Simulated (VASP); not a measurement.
The system is TiW.

```xyz
4
Lattice="1.5850 -2.2400 0.0000 1.5850 2.2400 0.0000 0.0000 0.0000 8.9700" Properties=species:S:1:pos:R:3 pbc="T T T"
Ti    1.5850   -1.1200    7.8488
Ti    1.5850    1.1200    1.1213
W     1.5850   -1.1200    3.3638
W     1.5850    1.1200    5.6063
```

The cell was built by a generator and needn't be a form met in nature.

```yaml
Program: VASP 6.6.1
Task: relaxation of cell and atoms
Functional: PBE
Potentials_or_basis: VASP PAW PBE potentials, release 64 (Ti_sv, W_sv)
Cutoff: 520 eV
k_mesh: 8 × 8 × 3
Occupations: gaussian, width 0.15 eV
Spin: no spin polarisation
```

At the start: pressure 5.4 GPa; volume 15.92 Å³/atom.

**Question.** How do energy, volume and symmetry change on relaxing?

**Answer.** Over 8 steps the energy falls by 25.1 meV/atom and the volume is 16.50 Å³/atom (+3.6 %); space group Cmme (No. 67, to 0.05 Å).

Step by step:
```
step  energy change (eV)  largest force (eV/Å)  pressure (GPa)  volume (Å³)
   1              0.0000                0.3933            5.40        63.69
   2              0.0341                0.5074           -8.68        68.77
   3             -0.0399                0.4542           -1.13        65.80
   4             -0.0711                0.3707           -0.75        65.94
   5             -0.0853                0.4006            0.48        66.28
   6             -0.0941                0.2257           -0.16        66.16
   7             -0.1001                0.0311            0.39        66.01
   8             -0.1002                0.0233            0.31        65.99
```

Final structure:
```cif
data_structure
_symmetry_space_group_name_H-M 'P 1'
_symmetry_Int_Tables_number 1
_cell_length_a 2.7824
_cell_length_b 2.7824
_cell_length_c 9.1560
_cell_angle_alpha 90.000
_cell_angle_beta 90.000
_cell_angle_gamma 111.406
_cell_volume 65.99
loop_
_atom_site_label
_atom_site_type_symbol
_atom_site_fract_x
_atom_site_fract_y
_atom_site_fract_z
_atom_site_occupancy
Ti1 Ti 0.75000 0.25000 0.86522 1
Ti2 Ti 0.25000 0.75000 0.13478 1
W1 W 0.75000 0.25000 0.37897 1
W2 W 0.25000 0.75000 0.62103 1
```

The PBE cell relaxation behind this (4 atoms in its input) needed 2.1 min on one MPI rank of Intel Xeon 6975P-C (Granite Rapids). Command: `mpirun -np 1 vasp_std > vasp.out`. The host was shared, so the time is rough.
